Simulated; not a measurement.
The elements of this relaxed trial crystal are hidden behind letters.

```
lattice vectors (Å)
   1.9284    1.1134    8.1652
  -1.9284    1.1134    8.1652
   0.0000   -2.2268    8.1652
fractional positions
X 0.5949 0.5949 0.5949
X 0.2034 0.2034 0.2034
X 0.4051 0.4051 0.4051
X 0.7966 0.7966 0.7966
Z 0.0000 0.0000 0.0000
```

All numbers below come from an electronic-structure code, DFT PBE, scalar-relativistic, plane waves, PAW. Cutoff 420 eV, Γ-centred 12×12×12 mesh (5-atom cell), Gaussian smearing of 0.10 eV, no spin polarisation.

* Space group: R-3m (No. 166)
* Conventional cell: a = 3.857 Å, c = 24.496 Å
* Volume per atom: 21.04 Å³
* Density: 5.98 g/cm³
* Formation energy: +0.09 eV/atom
* Gap on the 12×12×12 mesh of the 5-atom cell: 0 eV (a metal)

Energies are uncorrected and count from the elements' standard states at the same level.

**Question.** X is a p-block element of period 4 and Z is a p-block element of period 4. Which elements are they?

**Answer.** X = As, Z = Se, so the formula is As4Se. Density times volume gives a mean mass of 5.98 × 21.04/1.6605 = 75.8 u per atom, and this set has 75.7 u. As on its first site is surrounded by 3 As at 2.64 Å and 3 Se at 2.84 Å; As on its second site is surrounded by 3 As at 2.64 Å and 3 As at 2.86 Å; Se has 6 As at 2.84 Å. Other sets within the hints have nearly the same mass, so mass alone doesn't settle it; this one was computed.

A structure relaxed within its symmetry needn't be a true minimum. Another cell of the same search, in C2/m, lies 17 meV/atom lower, so this cell isn't the stable form at this level.

Time and hardware: 3 of the runs behind this (PBE cell relaxation; inputs of 5 atoms) took 22 s to 3.1 min of wall time each, on one thread of Intel Xeon 6975P-C (Granite Rapids). Launch command: `dft run input.yaml --threads 1 --pin off --max-ram 2560MiB --backend cpu --events-out ev --progress --plain --runs-dir out`. The hosts were shared, and the program was a development build.
